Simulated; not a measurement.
Two states of CoCl2

```xyz
6
Lattice="6.1517 0.0000 0.0000 0.9476 -3.2141 0.0000 0.0000 0.0000 17.1281" Properties=species:S:1:pos:R:3 pbc="T T T"
Co    6.0872   -2.0573    2.5337
Co    5.4389   -0.8250    5.4416
Cl    5.1231   -2.2707    0.3581
Cl    4.1246   -0.7913    3.2139
Cl    2.1772   -2.9992    1.8092
Cl    1.1776   -1.8030    4.6983
```

Single point with r2SCAN. Cutoff 500 eV, PAW datasets, 3×6×1 (shifted by 0, 0.5, 0 steps) k mesh, fermi-dirac filling (width 0.1 eV).

State A: Co1 up, Co2 down, Cl3 up (collinear spin). State B: Co1 up, Co2 up, Cl3 up (collinear spin).

Problem. Compare the two self-consistent states.

Solution. State B is lower by 1.5 meV an atom at zero smearing. So small a gap isn't resolved on this mesh where a state is a metal.

| state | free energy (meV/atom) | largest moment in a small sphere (μB) | net moment (μB/cell) | gap on mesh (eV) | pressure (GPa) | largest force (eV/Å) |
| --- | --- | --- | --- | --- | --- | --- |
| A | 1.0 | 2.64 | 1.31 | metal | -1.2 | 2.58 |
| B | 0.0 | 2.66 | 5.93 | 0.03 (under the smearing) | -1.2 | 2.55 |

Origin: a slab in vacuum, so it need not be a known compound. Caveats: the exchange-correlation potential is rough where the density is thin; semilocal functionals often miss the gap of such magnets; the k mesh is coarse if the cell is a metal; atoms or cell far from equilibrium; stress is the mean over slab and vacuum.

Run times: of two timed runs behind this (inputs of 6 atoms), the shorter took 9.8 min of wall time and the longer 10 min, on one thread (processor not recorded). The program was a development build.
